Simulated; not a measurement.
An input (plane waves, PAW) for LaC2 (CaC2-type structure) that has something wrong with it:

```yaml
crystal:
  lattice:
    - [-1.9764136353, 1.9764136353, 3.2856168894]
    - [1.9764136353, -1.9764136353, 3.2856168894]
    - [1.9764136353, 1.9764136353, -3.2856168894]
  atoms:
    - { symbol: La, position: [0.0, 0.0, 0.0], spin: 2.0 }
    - { symbol: C, position: [0.4014501725, 0.4014501725, 0.0] }
    - { symbol: C, position: [0.5985498275, 0.5985498275, 0.0] }
basis:
  ecutwfc: 420
  ecutrho_ratio: 4
kpoints:
  mp_grid: { grid: [12, 12, 12] }
hamiltonian:
  xc: pbe
scf:
  occupations: { method: gaussian, width: 0.05 }
  max_iter: 80
output:
  forces: true
  stress: true
```

Launched as:
```sh
dft run input.yaml --threads 2 --pin off --max-ram 3072MiB --backend cpu --events-out ev --progress --plain --runs-dir out
```

Q: What is wrong with it?

A: A moment without spin polarisation. Against the sound input: crystal.atoms[0].spin: 2.0 (the cap on iterations is only a precaution).

What the program printed:

```
Error: inconsistent input (magnetization.spin_polarized): false but per-atom `spin:`, `per_species`, `initial_magnetization`, `magnetic_field`, or `spin_locking` is set
```

The input was refused before any iteration. Cost: 0.04 s on 2 threads of Intel(R) Xeon(R) Platinum 8175M CPU @ 2.50GHz (Skylake/Cascade Lake) (shared host), peak memory 0.041 GiB. The run before the change (PBE, 420 eV, 12×12×12 mesh) gave:

```tsv
run	P (GPa)	gap on the mesh (eV)	cell moment (μB)	largest force component (eV/Å)
sound	0.0	metal	–	0.004
```

The start was a prototype's sites filled with these elements; the Crystallography Open Database holds the compound in this structure.

Of that run: The cell is a metal with an odd number of electrons, and spin polarisation wasn't tried.
